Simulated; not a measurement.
Computed with an electronic-structure code, DFT PBE, scalar-relativistic, plane waves, PAW. All cells share a 420 eV cutoff and Γ-centred k meshes spaced at most about 0.3 Å⁻¹ (about 0.25 or finer for metals, 2π included). No spin polarisation.

Temperature and zero-point effects are left out.

Question: Order these relaxed structures of SnBi5O2 by energy, lowest first, with the energy over the lowest of them.
A. Space group P6/mmm (No. 191), hexagonal, a = 5.517 Å, c = 7.924 Å. Sn has 12 Bi at 3.64 Å and 2 Bi at 3.96 Å; Bi on a site of symmetry 3m is surrounded by 1 O at 2.20 Å, 3 Bi at 3.19 Å, 1 Bi at 3.52 Å and 3 Sn at 3.64 Å; Bi on a site of symmetry 6/mmm has 6 O at 3.19 Å, 12 Bi at 3.87 Å and 2 Sn at 3.96 Å; O is surrounded by 2 Bi at 2.20 Å, 3 Bi at 3.19 Å and 3 O at 3.19 Å.
B. Space group C2/m (No. 12), monoclinic, a = 5.843 Å, b = 3.373 Å, c = 21.690 Å, β = 95.4°. Sn has 6 O at 2.18 Å and 6 Sn at 3.37 Å; Bi on a site of symmetry m is surrounded by 1 Bi at 3.16 Å, 1 O at 3.28 Å and 6 Bi at 3.37 Å; Bi on a second site of symmetry m is surrounded by 1 Bi at 3.16 Å and 7 Bi at 3.37–3.38 Å; O is surrounded by 3 Sn at 2.18 Å, 3 O at 2.76 Å and 1 Bi at 3.28 Å; 1 more site not described.
C. Space group P-3m1 (No. 164), trigonal, a = 3.404 Å, c = 20.434 Å. Around Sn lie 6 O at 2.19 Å and 6 Sn at 3.40 Å; Bi on a site of symmetry 3m has 9 Bi at 3.40–3.48 Å and 3 O at 3.83 Å; Bi on a second site of symmetry 3m is surrounded by 12 Bi at 3.40–3.67 Å; around O lie 3 Sn at 2.19 Å, 3 O at 2.75 Å, 6 O at 3.40 Å and 3 Bi at 3.83 Å; 1 more site not described.

Answer: B (0 meV/atom), C (94 meV/atom), A (440 meV/atom). Counting Bi or Sn atoms around O (for each partner element, those within 1.25 times its shortest distance or 1.15 times the sum of covalent radii, where it is the nearest in units of that sum or under 1.3): B has O 3; C has O 3; A has O 2. Origin: A and C, invented; B, invented, then shaken at random and relaxed again.

Spin–orbit coupling, which can matter for Bi, is left out. In C2/m, P-3m1, P6/mmm an odd number of electrons in the primitive cell allows no gap without spin; a larger cell or a magnetic state could open one. Cells relaxed within their symmetry can be saddle points. Some types were kept out of the candidates beforehand, so the set may lack a known form.
